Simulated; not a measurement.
Level: PBE, no spin polarisation; 420 eV; 10×10×7 Γ-centred mesh; fermi-dirac occupations (width 0.0211 eV); the program, fixed geometry.

Computed maps in the lattice plane spanned by b (left to right, 4.04 Å, 12 points from zero) and c (bottom to top, 4.77 Å, 14 points from zero), 90° apart, at height 0.667 along a. The fields are smooth PAW ones with compensation charges, not the true ones near nuclei.

Valence density. Digits on a logarithmic scale: 0 up to 0.03 e/Å³, each further digit a factor of 1.6, 9 from 1.3 e/Å³ up:
```
445444579754
444444578754
433344567654
433345678765
433345799975
433346899986
433345899985
433345689865
333334566654
333333444443
333333333333
344433333333
445443344433
455544466644
```

ELF. Ten even steps from '0' (0.04) to '9' (1.00):
```
001002799972
100012699962
211123456543
322233222223
432343200023
421243108013
300033200023
300034321234
200025433345
210124444444
111112222222
111111122211
011101245421
011101599951
```

Question: The cell is NaZrGaH. Which atoms lie within 0.2 Å of this plane, and where (fractions of b and c)?

Answer: H at (0.67, 0.91), Ga at (0.67, 0.56). The whole cell:
```
H Na Zr Ga
1.0
     2.01890    3.49684    0.00000
    -2.01890    3.49684    0.00000
     0.00000    0.00000    4.76979
H Na Zr Ga
1 1 1 1
Direct
  0.66670 0.66660 0.90670
  0.33330 0.33340 0.43520
  0.00000 0.00000 0.00000
  0.66670 0.66660 0.55670
```

Origin: a known structure type with other elements, at an estimated volume, so it need not be a known compound.

Time and hardware: the run behind this (4 atoms in its input) took 44 s of wall time on one thread (processor not recorded). The program was a development build.
